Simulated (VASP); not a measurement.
# ZnSe: relaxation of the cell

ZnSe, F-43m (no. 216), 2 atoms in the cell. PBE; PAW potentials Se_GW, Zn_sv_GW (PBE set).

What the run is for: choice of potentials; Relaxation passes: 2.

## Input

INCAR.step1:
```
SYSTEM = ZnSe
GGA      = PE             ! functional
ISMEAR   = 0              ! smearing method
SIGMA    = 0.03           ! smearing width, eV
LWAVE    = .False.        ! write WAVECAR
LCHARG   = .False.        ! write CHGCAR
NSW      = 60             ! ionic steps
PREC     = Accurate       ! precision mode
LASPH    = .True.         ! aspherical terms in the spheres
LREAL    = .False.        ! projectors in reciprocal space
ALGO     = Normal         ! electronic algorithm
EDIFF    = 1E-7           ! SCF threshold, eV
NELM     = 120            ! most SCF steps
GGA_COMPAT= .False.      
IBRION   = 2              ! ionic algorithm
ISIF     = 3              ! what is computed and relaxed
EDIFFG   = -0.005         ! ionic threshold
NELMIN   = 4            
ENCUT    = 600            ! plane-wave cutoff, eV
EFERMI   = MIDGAP        
```

INCAR.step3, as INCAR.step1 but for:
```
- NSW = 60
- IBRION = 2
- ISIF = 3
- EDIFFG = -0.005
- NELMIN = 4
+ ISIF = 2
```

KPOINTS:
```
k-points
0
Gamma
  7 7 7
```

POSCAR.step1:
```
ZnSe
1.0
    0.0000000000      2.8338000000      2.8338000000
    2.8338000000      0.0000000000      2.8338000000
    2.8338000000      2.8338000000      0.0000000000
Se Zn
1 1
Direct
    0.7500000000      0.7500000000      0.7500000000
    0.0000000000      0.0000000000      0.0000000000
```

Commands (each step's output is kept before the next begins):
```
cat potpaw_PBE.64/Se_GW/POTCAR potpaw_PBE.64/Zn_sv_GW/POTCAR > POTCAR
cp INCAR.step1 INCAR
cp POSCAR.step1 POSCAR
mpirun -np 1 vasp_std > vasp.out
cp CONTCAR POSCAR
mpirun -np 1 vasp_std > vasp.out
cp CONTCAR POSCAR
cp INCAR.step3 INCAR
mpirun -np 1 vasp_std > vasp.out
```

## Result

- Volume (A^3): 46.501
- Pressure left (GPa): -0.01
- Ionic steps: 5
- SCF steps in all: 71

Ionic steps, the passes one after another, each with its plane waves set up anew:

| Step | Energy (eV) | Volume (A^3/atom) | Pressure (GPa) | SCF steps |
|---|---|---|---|---|
| 1 | -6.05191 | 22.7566 | 1.33 | 15 |
| 2 | -6.05525 | 23.3860 | -0.45 | 11 |
| 3 | -6.05569 | 23.2197 | 0.03 | 9 |
| 4 | -6.06151 | 23.2197 | 0.06 | 14 |
| 5 | -6.06152 | 23.2504 | -0.03 | 7 |

The volume after each pass is 23.2197, 23.2504 A^3/atom.

VASP 6.6.1 took 115 s on 1 core (Intel Xeon Platinum 8488C (Sapphire Rapids)), a shared host.
